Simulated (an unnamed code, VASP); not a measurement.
# ZnO (honeycomb ZnO, 2 layers, AA' stacking): VASP beside the unnamed code

Wanted: the spread between two codes on one cell, functional and k mesh. Of the first pair: The structure shown is the start of the unnamed-code relaxation below; VASP solves that cell, so the two are compared at the walk's first step.

Calculated with the unnamed code; plane waves, with VASP 6.6.1 beside it; PBE with D3(BJ).

### Step 1. The starting structure

The cell holds 4 atoms: 2 O and 2 Zn. Cell: a = 3.290 Å, b = 3.290 Å, c = 20.300 Å, α = 90.0°, β = 90.0°, γ = 120.0°. Vacuum lies along c.

As a file:

```cif
data_structure
_symmetry_space_group_name_H-M 'P 1'
_symmetry_Int_Tables_number 1
_cell_length_a 3.2900
_cell_length_b 3.2900
_cell_length_c 20.3000
_cell_angle_alpha 90.000
_cell_angle_beta 90.000
_cell_angle_gamma 120.000
_cell_volume 190.29
loop_
_atom_site_label
_atom_site_type_symbol
_atom_site_fract_x
_atom_site_fract_y
_atom_site_fract_z
_atom_site_occupancy
O1 O 0.66667 0.33333 0.41872 1
O2 O 0.33333 0.66667 0.58128 1
Zn3 Zn 0.33333 0.66667 0.41872 1
Zn4 Zn 0.66667 0.33333 0.58128 1
```

### Step 2. The unnamed code: relaxation, PBE with D3(BJ)

The unnamed code runs on its default PAW (the set named soft_2) files.

The two programs are compared at the cell with which this relaxation starts, whose forces are those of its first step.

Contents of input.yaml:

```yaml
crystal:
  lattice:
    - [3.29, 0.0, 0.0]
    - [-1.645, 2.8492235785, 0.0]
    - [0.0, 0.0, 20.3]
  atoms:
    - { symbol: O, position: [0.6666666667, 0.3333333333, 0.4187192118] }
    - { symbol: Zn, position: [0.3333333333, 0.6666666667, 0.4187192118] }
    - { symbol: O, position: [0.3333333333, 0.6666666667, 0.5812807882] }
    - { symbol: Zn, position: [0.6666666667, 0.3333333333, 0.5812807882] }
kpoints:
  mp_grid: { grid: [12, 12, 1] }
hamiltonian:
  xc: pbe
  dispersion: d3bj
scf:
  occupations: { method: fermi_dirac, width: 0.05 }
  convergence: { dr2_threshold: 1.0e-08 }
efield:
  axis: 3
  dipole_correction: true
  ramp_position: 0.97
  ramp_width: 0.04
relax:
  f_tol: 0.01
  cell: { fix: [c, alpha, beta] }
output:
  write_potential: true
  write_density: true
  volumetric_format: npy
```

Started as:

```console
$ dft run input.yaml --threads 4 --pin off --max-ram 8192MiB --backend cpu --events-out ev --progress --plain --runs-dir out
```

Numbers of over 12 decimals in the logs are rounded to 6 here.

What it wrote:

```text
Warning: relax.cell: scf.convergence.dr2_threshold = 1e-8 eV is looser than the 4e-10 eV advised for a relaxation that steers and ends on the stress (1e-10 eV for each atom of the cell: 4). What an SCF threshold leaves in a stress goes as its square root, and in the free energy as the threshold itself, and one threshold admits the most on a small cell: [figures from the program's tests cut] Set scf.convergence.dr2_threshold to 4e-10 eV or tighter. The threshold is an SCF's pass mark: one that does not reach it within its budget of iterations ends unconverged, or closes short of it on a stop that the run arms, and scf.convergence.dr2_threshold's page says what that costs each kind of run
Engine: dft, aarch64-unknown-linux-gnu
Pseudopotentials: kind: paw
Pseudopotential: O, paw, valence charge 6, recommended cutoff 420 eV (normal), O.paw
Pseudopotential: Zn, paw, valence charge 12, recommended cutoff 420 eV (normal), Zn.paw
Functional definition: PBE
  parameter kappa = 0.804
  parameter beta = 0.066725
  exchange = pbe_x(kappa = kappa, mu = beta*pi^2/3)
  correlation = pbe_c(beta = beta)
Crystal: 4 atoms, lattice volume = 190.291 Å³
Basis set: ecut = 420 eV, 3811 PW (Γ), exchange–correlation on 48×48×288 points (8 copies of the dense FFT grid, shifted against one another)
Bands: 22, of which v1, the nominal top of the filled ones, is band 18 counted from 1 (17 counted from 0)
Symmetry: 6 space group operations
k-points: 19 of 144 (time reversal used)
Non-local potential: O, projectors of the file, l = 0: 2, l = 1: 2, l = 2: 1
Non-local potential: Zn, projectors of the file, l = 0: 2, l = 1: 2, l = 2: 3, l = 3: 1
PAW form: soft (Blöchl's): semilocal exchange-correlation on the pseudo side does not see the compensation charge
PAW one-centre angular grid: O, 110 points (default); XC on 64 Gauss nodes
PAW one-centre angular grid: Zn, 590 points (default); XC on 64 Gauss nodes
Initial density: superposition of atomic densities (neutral atoms: chi_scale 0, normalization atom), corrected by the library's trained network
Initial wavefunctions: pseudopotential atomic-orbital guess
Functional: x = pbe(κ = 0.804, μ = 0.219515), c = pbe(β = 0.066725)
SCF iter   1: F=—  HF=-7773.381591 eV  |F-HF|=—  |Δ(HF+E_count)|=         —  Δρ=2.38e-3  dr2=8.66e-3  ethr=1.77e-3  p=-0.000 e·Å  D=-5.08e-5 V/Å  ΔV_dip=0.00 eV  dr2_dipole=2.01e-10  V_vac-E_F(+/−)=4.67/4.67 eV  ⟨swp⟩=6.5  Hψ=2235  notcnv=0
efield: sawtooth ramp at fractional position 0.9700 (set: `efield.ramp_position`, or a place that a band, a saddle search or an elastic batch's reference lends), width 0.0400; the density the first Hamiltonian is built on has a dipole p = -0.000 e·Å; the dipole correction subtracts the counter field D = -5.08e-5 V/Å, which shifts the + side's vacuum level by +0.00 eV against the − side's; the planar-averaged density in the ramp window peaks in size at 1.2e-5 e/Å³
preconditioner: auto → none  [insulator: Δε(μ)=1.298 eV  Ē_g=11.076 eV  σ=0.050 eV  W_gap=1.00  n_scr=12 (ndim 8)  ℏωp=16.2 eV  f_vac=0.668  D(μ)=0.00/eV (n_scr^D=0)  ε∞_Penn≈3.1]
SCF iter   2: F=—  HF=-7773.383174 eV  |F-HF|=—  |Δ(HF+E_count)|=   1.58e-3  Δρ=8.52e-4  dr2=1.61e-3  ethr=2.40e-5  p=-0.000 e·Å  D=-4.10e-5 V/Å  ΔV_dip=0.00 eV  dr2_dipole=4.44e-9  V_vac-E_F(+/−)=4.52/4.52 eV  ⟨swp⟩=2.0  Hψ=958  notcnv=0
SCF iter   3: F=—  HF=-7773.382961 eV  |F-HF|=—  |Δ(HF+E_count)|=   2.13e-4  Δρ=4.96e-4  dr2=2.62e-4  ethr=4.48e-6  p=-0.000 e·Å  D=-1.13e-5 V/Å  ΔV_dip=0.00 eV  dr2_dipole=4.17e-13  V_vac-E_F(+/−)=4.55/4.55 eV  ⟨swp⟩=2.0  Hψ=754  notcnv=0
SCF iter   4: F=—  HF=-7773.383579 eV  |F-HF|=—  |Δ(HF+E_count)|=   6.18e-4  Δρ=2.94e-4  dr2=1.79e-4  ethr=7.27e-7  p=-0.000 e·Å  D=-1.14e-5 V/Å  ΔV_dip=0.00 eV  dr2_dipole=4.99e-10  V_vac-E_F(+/−)=4.54/4.54 eV  ⟨swp⟩=2.1  Hψ=819  notcnv=0
SCF iter   5: F=—  HF=-7773.383585 eV  |F-HF|=—  |Δ(HF+E_count)|=   6.31e-6  Δρ=4.17e-5  dr2=3.75e-6  ethr=4.98e-7  p=-0.000 e·Å  D=-6.68e-7 V/Å  ΔV_dip=0.00 eV  dr2_dipole=9.58e-12  V_vac-E_F(+/−)=4.53/4.53 eV  ⟨swp⟩=2.6  Hψ=760  notcnv=0
SCF iter   6: F=—  HF=-7773.383672 eV  |F-HF|=—  |Δ(HF+E_count)|=   8.67e-5  Δρ=1.25e-5  dr2=2.28e-7  ethr=1.04e-8  p=-0.000 e·Å  D=-5.04e-6 V/Å  ΔV_dip=0.00 eV  dr2_dipole=6.73e-11  V_vac-E_F(+/−)=4.53/4.53 eV  ⟨swp⟩=2.1  Hψ=728  notcnv=0
SCF iter   7: F=—  HF=-7773.383673 eV  |F-HF|=—  |Δ(HF+E_count)|=   1.01e-6  Δρ=7.93e-6  dr2=1.01e-7  ethr=6.34e-10  p=0.000 e·Å  D=1.31e-6 V/Å  ΔV_dip=-0.00 eV  dr2_dipole=7.86e-11  V_vac-E_F(+/−)=4.53/4.53 eV  ⟨swp⟩=2.0  Hψ=760  notcnv=0
[...]
eigensolver tolerance schedule: the retry pair's looser diagonalisation over-reported the residual by 763.69 of it (diagonalisation noise at 0.13 of the residual, at the tolerance the schedule requests for it); recorded, not acted on — ethr = c·dr2/N_el stays at c = 1.0e-1
preconditioner: auto → none  [insulator: Δε(μ)=1.460 eV  Ē_g=11.401 eV  σ=0.050 eV  W_gap=1.00  n_scr=12 (ndim 8)  ℏωp=15.9 eV  f_vac=0.716  D(μ)=0.00/eV (n_scr^D=0)  ε∞_Penn≈3.0]
SCF iter   2: F=—  HF=-7773.648892 eV  |F-HF|=—  |Δ(HF+E_count)|=   7.45e-4  Δρ=3.58e-5  dr2=8.05e-8  ethr=6.09e-10  p=-0.000 e·Å  D=-1.08e-5 V/Å  ΔV_dip=0.00 eV  dr2_dipole=1.44e-9  V_vac-E_F(+/−)=4.68/4.68 eV  ⟨swp⟩=3.1  Hψ=1091  notcnv=0
SCF iter   3: F=—  HF=-7773.649216 eV  |F-HF|=—  |Δ(HF+E_count)|=   3.24e-4  Δρ=1.35e-5  dr2=7.54e-8  ethr=2.24e-10  p=-0.000 e·Å  D=-4.42e-5 V/Å  ΔV_dip=0.00 eV  dr2_dipole=6.12e-9  V_vac-E_F(+/−)=4.68/4.67 eV  ⟨swp⟩=3.0  Hψ=814  notcnv=0
iter 4 met the thresholds in force, and the SCF goes on: an eigenvalue changes by 15.49 meV, over its tolerance of 3.16 meV (output.eigenvalues, Limitations)
SCF iter   4: F=-7773.649305 eV  HF=-7773.649303 eV  |F-HF|=2.07e-6  |Δ(HF+E_count)|=   8.73e-5  Δρ=2.27e-6  dr2=9.28e-9  ethr=2.78e-11  p=-0.000 e·Å  D=-1.47e-5 V/Å  ΔV_dip=0.00 eV  dr2_dipole=6.03e-10  V_vac-E_F(+/−)=4.68/4.67 eV  ⟨swp⟩=10.5  Hψ=3642  notcnv=0
iter 5 met the thresholds in force, and the SCF goes on: an eigenvalue changes by 5.16 meV, over its tolerance of 3.16 meV (output.eigenvalues, Limitations)
SCF iter   5: F=-7773.649305 eV  HF=-7773.649304 eV  |F-HF|=9.91e-7  |Δ(HF+E_count)|=   1.09e-6  Δρ=6.40e-7  dr2=3.11e-10  ethr=2.58e-11  p=-0.000 e·Å  D=-2.29e-5 V/Å  ΔV_dip=0.00 eV  dr2_dipole=1.84e-11  V_vac-E_F(+/−)=4.68/4.67 eV  ⟨swp⟩=7.9  Hψ=3192  notcnv=0
Mixer restart at iter 5: flushing history
SCF iter   6: F=-7773.649305 eV  HF=-7773.649305 eV  |F-HF|=2.95e-9  |Δ(HF+E_count)|=   9.92e-7  Δρ=1.03e-6  dr2=2.84e-9  ethr=1.00e-12  p=-0.000 e·Å  D=-1.71e-5 V/Å  ΔV_dip=0.00 eV  dr2_dipole=2.64e-10  V_vac-E_F(+/−)=4.68/4.67 eV  ⟨swp⟩=7.4  Hψ=2919  notcnv=0
SCF 11 converged in 6 iterations: F = -7773.649305 eV  dr2 = 2.84e-9
relax step  11: F+E_penalty+E_count = -7773.64930537 eV  Δ(F+E_penalty+E_count) = -1.834e-4 eV  max|allowed force component| = 2.551e-4 eV/Å  Δτ_max = 0.0000 Å  P = +0.002 GPa  Ω = 195.331 Å³  fix = [c, alpha, beta]  reactions: c -0.002 GPa  stress off target by 4.47e-3 GPa on what of the cell is left free  SCF on the basis re-selected at this cell (its energy is not comparable with the rows above)  (6 SCF iters)
basis re-selected at this cell: Δ(F+E_penalty+E_count) = -1.834e-4 eV, ΔP = +0.001 GPa vs the last step (what re-selecting the basis moved, of the pressure what is left beyond the Pulay correction that the steps carried, after the strain that the cell walked since its last selection, with what the two solves' SCF thresholds leave and, on support functions, any second-order correction that the steps lacked; it is no m [...]
WARN: The output density's exchange-correlation potential varies sharply where the density is thin. Do not read a vacuum level from v_tot or v_xc, or from such a field of the output density. On a cell that repeats whose density bears no net charge and no dipole along the vacuum's axis use v_es (v_loc + v_h of the components); under efield.dipole_correction with no amplitude use v_es + v_field, which holds any externa [...]
SCF converged after 6 iterations
an eigenvalue changed by more than its tolerance at an iteration that met the thresholds in force, so the SCF went on 2 times, its first undamped step at iteration 5: the last check found none over its tolerance
Free energy (F): -7773.649305 eV
Harris-Foulkes:  -7773.649305 eV  (|F-HF|=2.95e-9)
Internal energy: -7773.649305 eV  (E = F + TS)
E sigma→0 (E₀):  -7773.649305 eV
Entropy (-TS):   -0.000000 eV (-0.000 meV/atom)
Fermi energy:    -1.610883 eV
Dipole field:    D = -0.000039 V/Å  (p = -0.000042 e·Å, saw-weighted, corrected)
Work function:   Φ+ = 4.6754 eV   Φ− = 4.6746 eV
Levels:          The Fermi level and band energies are counted from a zero that moves with the ramp; work functions are not
--- Per-component energies (eV) ---
  E_band       = -278.505689
  E_kinetic    = 609.893146
  E_local      = -29774.616658  (includes V_loc(G=0)·N_el)
  E_nonlocal   = 1333.938324
  E_hartree    = 14359.126632
  E_xc         = -419.216762
  E_vxc        = -288.730795  (∫ρ·V_xc dr)
  E_paw        = -3979.167150  (= ΣΔE_a)
  E_vpaw       = -877.245391  (= ΣTr[D̂ρ^β])
  E_aug_tail   = 0.004133  (compensation charges beyond the density's cutoff)
  E_efield     = 0.000000  (sawtooth field / dipole correction)
  E_vefield    = 0.000286  (∫n·V_field dr)
  E_ewald      = 10096.944865
  E_disp       = -0.555836  (pairwise vdW)
  E_smearing   = -0.000000  (= −TS)
  E_closure    = 0.000000  (closes the sum)
  Σ components = -7773.649305   (vs F -7773.649305, Δ=0.00e0)
--- Forces (eV/Å), atoms counted from 1 ---
  atom   1  O     -0.00000000     0.00000000    -0.00025381
  atom   2  Zn    -0.00000000    -0.00000000     0.00016862
  atom   3  O     -0.00000000    -0.00000000     0.00003527
  atom   4  Zn     0.00000000     0.00000000     0.00005499
  max |Σ_I F_I| component: 5.08e-6 eV/Å
--- Stress (GPa, compression-positive) ---
        0.004467       0.000000      -0.000000
        0.000000       0.004467      -0.000000
       -0.000000      -0.000000      -0.001845
  P = ⅓ Tr σ = 0.0024 GPa (0.024 kbar)
--- Band table (eV; the first three rows and the last of 19) ---
  k-point 0: bands = [... 14 lower, -2.6528, -2.6528, -2.3672, -2.3672, -0.9067, 0.9461, 2.7744, 3.1044]
  k-point 1: bands = [... 14 lower, -2.8191, -2.7734, -2.7394, -2.4673, -0.4790, 1.1259, 2.8906, 3.2570]
  k-point 2: bands = [... 14 lower, -3.4361, -3.0999, -3.0196, -2.7430, 0.3386, 1.5642, 3.2268, 3.6947]
  k-point 18: bands = [... 14 lower, -5.8564, -5.3966, -3.2246, -3.2245, 4.8115, 4.8120, 5.8656, 5.8657]
--- Relaxed structure (9 steps of the walk, 9 accepted, 2 SCFs on fresh bases) ---
  F+E_penalty+E_count = -7773.64930537 eV   max|allowed force component| = 2.551e-4 eV/Å   (the final SCF, on the basis selected at the relaxed cell)
  cell:  # Å, volume = 195.3310 Å³
    - [3.333283, 0, 0]
    - [-1.666642, 2.886708, 0]
    - [0, 0, 20.3]
  atoms:
    - { symbol: O, position: [0.666667, 0.333333, 0.440279] }
    - { symbol: Zn, position: [0.333333, 0.666667, 0.443721] }
    - { symbol: O, position: [0.333333, 0.666667, 0.559723] }
    - { symbol: Zn, position: [0.666667, 0.333333, 0.556278] }
```

It took 23 s on 4 threads of Arm Neoverse V1, shared host; peak memory 0.48 GiB.

### Step 3. VASP: single point, PBE with D3(BJ), start cell, pair 1

The same cell, functional, mesh and smearing now go to VASP, with its own data sets.

Lines of VASP's logs that name or quote its potential files are left out.

Contents of INCAR:

```
SYSTEM = ZnO
PREC = Accurate
ENCUT = 520
EDIFF = 1E-06
NELM = 120
ISMEAR = -1
SIGMA = 0.05
LREAL = .FALSE.
ALGO = Normal
GGA = PE
IVDW = 12
NBANDS = 24
LORBIT = 11
LWAVE = .FALSE.
LCHARG = .FALSE.
ISIF = 2
LDIPOL = .TRUE.
IDIPOL = 3
DIPOL = 0.5 0.5 0.5
LVHAR = .TRUE.
LASPH = .TRUE.
GGA_COMPAT = .FALSE.
EFERMI = MIDGAP
NELMDL = -8
KPAR = 2
```

Contents of POSCAR:

```
ZnO
1.0
    3.2900000000      0.0000000000      0.0000000000
   -1.6450000000      2.8492240000      0.0000000000
    0.0000000000      0.0000000000     20.3000000000
O Zn
2 2
Direct
    0.6666664911      0.3333331577      0.4187192118
    0.3333331577      0.6666664911      0.5812807882
    0.3333331577      0.6666664911      0.4187192118
    0.6666664911      0.3333331577      0.5812807882
```

Contents of KPOINTS:

```
Automatic mesh
0
Gamma
12 12 1
0 0 0
```

The projector-augmented-wave data sets are O and Zn (PBE family, release 64).

Started as:

```console
$ mpirun -np 2 vasp_std
```

What it wrote:

```text
[banner, memory and clock lines left out]
running    2 mpi-ranks, on    1 nodes
 distrk:  each k-point on    1 cores,    2 groups
 distr:  one band on    1 cores,    1 groups

 POSCAR found type information on POSCAR O Zn
 POSCAR found :  2 types and       4 ions
 LDA part: xc-table for (Slater+PW92), standard interpolation
 POSCAR, INCAR and KPOINTS ok, starting setup
 FFT: planning ... GRIDC
 FFT: planning ... GRID_SOFT
 FFT: planning ... GRID
 WAVECAR not read
 entering main loop
       N       E                     dE             d eps       ncg     rms          rms(c)
DAV:   1     0.284786510545E+03    0.28479E+03   -0.16175E+04   912   0.139E+03
DAV:   2     0.245592529031E+02   -0.26023E+03   -0.24989E+03  1128   0.327E+02
DAV:   3    -0.199052469851E+02   -0.44464E+02   -0.44089E+02  1008   0.138E+02
DAV:   4    -0.211321491950E+02   -0.12269E+01   -0.12251E+01  1056   0.262E+01
DAV:   5    -0.211434576302E+02   -0.11308E-01   -0.11307E-01  1064   0.243E+00
DAV:   6    -0.211435978907E+02   -0.14026E-03   -0.14025E-03  1128   0.267E-01
DAV:   7    -0.211436002973E+02   -0.24065E-05   -0.24065E-05  1056   0.340E-02
DAV:   8    -0.211436003408E+02   -0.43510E-07   -0.43545E-07   824   0.494E-03    0.158E+01
DAV:   9    -0.168842881350E+02    0.42593E+01   -0.14253E+01  1696   0.777E+01    0.911E+00
DAV:  10    -0.171265552456E+02   -0.24227E+00   -0.37291E+00  1024   0.181E+01    0.550E+00
DAV:  11    -0.171716372326E+02   -0.45082E-01   -0.14729E+00  1344   0.994E+00    0.247E+00
DAV:  12    -0.170483827091E+02    0.12325E+00   -0.39695E-01  1600   0.908E+00    0.475E-01
DAV:  13    -0.170534869586E+02   -0.51042E-02   -0.91870E-02  1104   0.235E+00    0.188E-01
DAV:  14    -0.170535146626E+02   -0.27704E-04   -0.34657E-03  1216   0.136E+00    0.180E-01
[...]
DAV:  19    -0.170532414714E+02   -0.12434E-03   -0.25277E-05  1008   0.426E-02    0.114E-02
DAV:  20    -0.170532935914E+02   -0.52120E-04   -0.29659E-05  1136   0.375E-02    0.584E-03
DAV:  21    -0.170533243783E+02   -0.30787E-04   -0.33558E-06   968   0.328E-02    0.446E-03
DAV:  22    -0.170533441318E+02   -0.19753E-04   -0.34813E-06   880   0.181E-02    0.643E-04
DAV:  23    -0.170533593445E+02   -0.15213E-04   -0.80762E-07   816   0.102E-02    0.756E-04
DAV:  24    -0.170533694517E+02   -0.10107E-04   -0.57062E-07   776   0.845E-03    0.616E-04
DAV:  25    -0.170533714402E+02   -0.19885E-05   -0.90974E-08   808   0.437E-03    0.489E-04
DAV:  26    -0.170533720234E+02   -0.58314E-06   -0.30816E-08   704   0.176E-03
   1 F= -.17536699E+02 E0= -.17536699E+02  d E =-.104062E-06
```

Parts of OUTCAR (step 3):

```text
ion  position               nearest neighbor table
   1  0.667  0.333  0.419-   3 1.90   3 1.90   3 1.90
   2  0.333  0.667  0.581-   4 1.90   4 1.90   4 1.90
   3  0.333  0.667  0.419-   1 1.90   1 1.90   1 1.90
   4  0.667  0.333  0.581-   2 1.90   2 1.90   2 1.90

  LATTYP: Found a hexagonal cell.
 ALAT       =     3.2900000000
 C/A-ratio  =     6.1702127660

 Subroutine GETGRP returns: Found 12 space group operations
 (whereof 12 operations were pure point group operations)

The static configuration has the point symmetry D_3d.

 Found     19 irreducible k-points:

   k-points           NKPTS =     19   k-points in BZ     NKDIM =     19   number of bands    NBANDS=     24

   dimension x,y,z NGX =    24 NGY =   24 NGZ =  160
   dimension x,y,z NGXF=    48 NGYF=   48 NGZF=  320

   ENCUT  =  520.0 eV  38.22 Ry    6.18 a.u.   6.12  6.12 37.74*2*pi/ulx,y,z

   NELECT =      36.0000    total number of electrons

 k-points in reciprocal lattice and weights: Automatic mesh
   0.00000000  0.00000000  0.00000000       0.007
   0.08333333  0.00000000  0.00000000       0.042
   0.16666667 -0.00000000  0.00000000       0.042
   0.25000000 -0.00000000  0.00000000       0.042
   0.33333333 -0.00000000  0.00000000       0.042
   0.41666667 -0.00000000  0.00000000       0.042
   0.50000000 -0.00000000  0.00000000       0.021
   0.08333333  0.08333333  0.00000000       0.042
   0.16666667  0.08333333  0.00000000       0.083
[...]
0.33333333  0.25000000  0.00000000       0.083
   0.33333333  0.33333333  0.00000000       0.014

 dipolmoment           0.000000      0.000000     -0.000000 electrons x Angstroem

 average (electrostatic) potential at core
       1 -77.7894       2 -77.7894       3 -40.9288       4 -40.9288

 E-fermi :  -2.9515

 k-point     1 :       0.0000    0.0000    0.0000
  band No.  band energies     occupation
    ...
     14      -5.6743      2.00000
     15      -3.6626      2.00000
     16      -3.6626      2.00000
     17      -3.6268      2.00000
     18      -3.6268      2.00000
     19      -2.3438      0.00001
     20      -1.1575      0.00000
     21       1.0803      0.00000
     22       1.5142      0.00000
     23       1.9128      0.00000
    ...

 k-point     2 :       0.0833    0.0000    0.0000
  band No.  band energies     occupation
    ...
     14      -5.5865      2.00000
     15      -4.0613      2.00000
     16      -3.9948      2.00000
     17      -3.7813      2.00000
     18      -3.7419      2.00000
     19      -1.8997      0.00000
     20      -0.8428      0.00000
     21       1.1728      0.00000
     22       1.6639      0.00000
     23       2.0168      0.00000
    ...

 k-point     3 :       0.1667   -0.0000    0.0000
  band No.  band energies     occupation
    ...
     14      -5.3802      2.00000
     15      -4.8247      2.00000
     16      -4.6938      2.00000
     17      -4.1045      2.00000
     18      -4.0566      2.00000
     19      -1.0988      0.00000
     20      -0.1772      0.00000
     21       1.4203      0.00000
     22       2.1039      0.00000
     23       2.3340      0.00000
    ...

 Edisp (eV)   -0.48333

  Total      -0.18938    -0.18938    -0.85514     0.00000     0.00000     0.00000
  in kB      -1.59448    -1.59448    -7.19993     0.00000     0.00000     0.00000
  external pressure =       -3.46 kB  Pullay stress =        0.00 kB

  energy-cutoff  :      520.00
  volume of cell :      190.29
      direct lattice vectors                 reciprocal lattice vectors
     3.290000000  0.000000000  0.000000000     0.303951368  0.175486378  0.000000000
    -1.645000000  2.849224000  0.000000000     0.000000000  0.350972756  0.000000000
     0.000000000  0.000000000 20.300000000     0.000000000  0.000000000  0.049261084

 POSITION                                       TOTAL-FORCE (eV/Angst)
 -----------------------------------------------------------------------------------
      1.64500      0.94974      8.50000         0.000000      0.000000      0.039345
     -0.00000      1.89948     11.80000         0.000000      0.000000     -0.039345
     -0.00000      1.89948      8.50000        -0.000000      0.000000      0.203801
      1.64500      0.94974     11.80000        -0.000000      0.000000     -0.203801
 -----------------------------------------------------------------------------------
    total drift:                                0.000628      0.001088     -0.000000

  FREE ENERGIE OF THE ION-ELECTRON SYSTEM (eV)
  ---------------------------------------------------
  free  energy   TOTEN  =       -17.5366991780 eV

  energy  without entropy=      -17.5366990739  energy(sigma->0) =      -17.53669913

 vacuum level on the upper side and lower side of the slab         1.579         1.579

 total charge
# of ion       s       p       d       tot
------------------------------------------
    1        1.544   3.448   0.000   4.993
    2        1.544   3.448   0.000   4.993
    3        0.494   0.471   9.878  10.844
    4        0.494   0.471   9.878  10.844
--------------------------------------------------
tot          4.078   7.839  19.756  31.673

[... 3 further parts left out ...]
```

[end of part 1 of 2]

[Lines on the potential files, build, host, timing and source positions are cut from VASP's logs without a mark.]

[Logs are printed without paths, hosts, clocks, repeated set-up lines and the standing remarks that a program may print on its own settings, such as how far it seeks lower states.]

[Hosts, paths, dates, database ids (printed as entryN), source tags and the programs' standing remarks are cut or masked in the printed files.]

[VASP runs that did not converge can be left out without a line of their own.]
